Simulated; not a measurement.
## CdCl2-type HfS2: what the numbers say

Computed with an electronic-structure code (plane waves, PAW, 420 eV cutoff): PBEsol, scalar-relativistic, no spin polarisation, 10×10×10 k-mesh, Gaussian smearing of 0.05 eV. The datasets are the program's generated set soft_2.

The cell came from substitution into a structure type; whether the compound takes it is for experiment to say.

The relaxed structure (symmetry read at 0.01 Å). Symmetry: R-3m, No. 166, trigonal system. Conventional cell: a = 3.597 Å, b = 3.597 Å, c = 18.561 Å, α = 90.00°, β = 90.00°, γ = 120.00°. Hf (site symmetry -3m) is surrounded by 6 S at 2.53 Å. Around S (site symmetry 3m) lie 3 Hf at 2.53 Å. (Neighbours are counted to 15 % beyond the shortest distance.)

Results at this level of theory:

- Volume: 23.11 Å³/atom
- Band gap: 0.87 eV
- Smallest direct gap: 1.92 eV
- f electrons (orthogonalised atomic orbitals): Hf 14.00
- Formation energy from the elements (0 K, uncorrected): -1.58 eV/atom

Formal charges Hf⁴⁺, S²⁻ balance and leave closed shells on every ion, so a band insulator is expected, and the gap is 0.87 eV.

Question: What kind of gap is it?

Answer: It is indirect: 0.87 eV, against 1.92 eV for the smallest direct gap. Within 0.6 eV of the edges the projected states are 94 % S 3p at the top of the valence band and 72 % Hf 5d at the bottom of the conduction band. Crossing the gap moves an electron from the anion's filled p shell to the metal's empty orbitals, as in polar semiconductors.

Question: What fixes the bond lengths?

Answer: Shannon's ionic radii give a check on the bond lengths: Hf⁴⁺ with 6 neighbours 0.71 Å + S²⁻ 1.84 Å (six-fold value) = 2.55 Å against a computed mean of 2.53 Å. Sums and bonds agree within 3 %, so ion sizes set the bond lengths.

Kohn–Sham gaps of semilocal functionals lie under measured ones, often by a third or more. Spin–orbit coupling, which matters for such heavy elements, is left out. The structure is built of weakly bound layers, and this functional has no dispersion term, so their spacing and all that hangs on it (volume, the soft elastic constants, low modes, dielectric constants) are poorly given.

Time and hardware: the PBEsol single point behind this (3 atoms in its input) took 11 s on 4 threads (processor not recorded). The program was a development build.
